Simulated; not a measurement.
Computed with an electronic-structure code, DFT PBE, scalar-relativistic, plane waves, PAW. Settings: cutoff 420 eV, Γ-centred meshes spaced at most about 0.3 Å⁻¹, and about 0.25 Å⁻¹ or finer for metals (2π included), Gaussian smearing. Spin is collinear in cells that carry moments; the others ran without spin or lost their moments.

Energies over the elements count from the elements' standard structures at the same level, with no fitted energy shifts.

All energies are static (0 K, no zero-point motion). Only the structures computed here compete, so a lower one can exist. Spin–orbit coupling, which can matter for Ir, is left out. The reference form of Se is held partly by dispersion forces, which this level lacks.

A search for Li3IrSe3 gave 6 distinct relaxed structures. Coordination counts Se atoms around Ir and Li (those within 1.25 times the shortest such distance or 1.15 times the sum of covalent radii; a slash parts the counts of unlike sites). Cells relaxed within their symmetry can be saddle points.

Problem. What is the best candidate for Li3IrSe3?

Solution. The one with space group P3m1 (No. 156), reached from: random cell. It has a = 4.185 Å, c = 8.578 Å, 18.6 Å³/atom, no gap on the mesh. Li on its first site is surrounded by 3 Se at 2.61 Å, 1 Li at 2.70 Å, 3 Ir at 2.84 Å, 3 Se at 3.10 Å and 1 Li at 3.34 Å; Li on its second site has 1 Li at 2.54 Å, 3 Se at 2.61 Å, 3 Se at 2.79 Å, 3 Ir at 3.03 Å and 1 Li at 3.34 Å; around Ir lie 4 Se at 2.46–2.48 Å, 1 Se at 2.82 Å, 3 Li at 2.84 Å and 3 Li at 3.03 Å; Se on its first site is surrounded by 3 Li at 2.61 Å, 1 Ir at 2.82 Å, 3 Li at 2.87 Å and 4 Se at 3.28–3.39 Å; 3 more sites not described. Its energy over the elements is −0.63 eV/atom. Whether it is stable depends on the other phases of the system, which aren't compared here. An observed structure of this formula, if there is one, may be missing.

```
CELL_PARAMETERS angstrom
4.18516 0.00000 0.00000
-2.09258 3.62445 0.00000
0.00000 0.00000 8.57777
ATOMIC_POSITIONS crystal
Li 0.33333 0.66667 0.96785
Li 0.33333 0.66667 0.35670
Li 0.33333 0.66667 0.65287
Ir 0.00000 0.00000 0.14293
Se 0.00000 0.00000 0.47142
Se 0.66667 0.33333 0.19481
Se 0.00000 0.00000 0.85346
```

Problem. How much higher is the P4mm structure with 23.5 Å³/atom and coordination Li 3/4, Ir 5 (reached from: random cell)?

Solution. 56 meV/atom. It has no gap on its mesh.

Problem. How much higher is the Pm-3m structure with 20.3 Å³/atom and coordination Li 4, Ir 6 (reached from: random cell)?

Solution. 114 meV/atom. It has no gap on its mesh. It has parallel moments up to 0.5 μB.
